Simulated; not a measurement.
# Ga2PN under pressure

These are results of DFT PBE, scalar-relativistic, plane waves, PAW, not measurements. Cutoff 420 eV, 12×12×8 k-points (Γ-centred), Fermi-Dirac smearing of 0.15 eV. No spin polarisation. Phonons by linear response, acoustic sum rule imposed.

The cell, relaxed at this level:
```yaml
crystal:
  lattice:
    - [3.55229, 0.00000, 0.00000]
    - [-1.77615, 3.07638, 0.00000]
    - [0.00000, 0.00000, 5.90508]
  atoms:
    - { symbol: Ga, position: [0.00000, 0.00000, 0.46649] }
    - { symbol: Ga, position: [0.66667, 0.33333, 0.03828] }
    - { symbol: P, position: [0.00000, 0.00000, 0.87029] }
    - { symbol: N, position: [0.66667, 0.33333, 0.37294] }
```

The cell was built by swapping an element in a database structure (itself possibly hypothetical) and relaxing; it need not be the stable form of this composition. In a metal, frequencies and elastic constants depend on the k mesh and the smearing, soft modes and shear constants most. Spin polarisation was left out, and a magnetic state may lie lower. A semilocal functional can close a gap that the real compound has.

Optical modes at Γ (cm⁻¹) at zero pressure: 93, 244, 349, 371, 382, 545.

Under hydrostatic pressure the same modes lie at 79, 275, 413, 448, 448, 613 cm⁻¹. What is the pressure, and how much has the cell shrunk?

Answers

15 GPa; the volume is 11.0 % smaller.

Time and hardware: of two timed runs behind this (PBE phonon), the shorter took 2.8 min of wall time and the longer 3.3 min, on 2 threads of Arm Neoverse V2 or Intel Xeon Platinum 8259CL (Skylake/Cascade Lake). Launch command: `dft run input.yaml --threads 2 --pin off --max-ram 6144MiB --backend cpu --events-out ev --progress --plain --runs-dir out`. The hosts were shared, and the program was a development build.
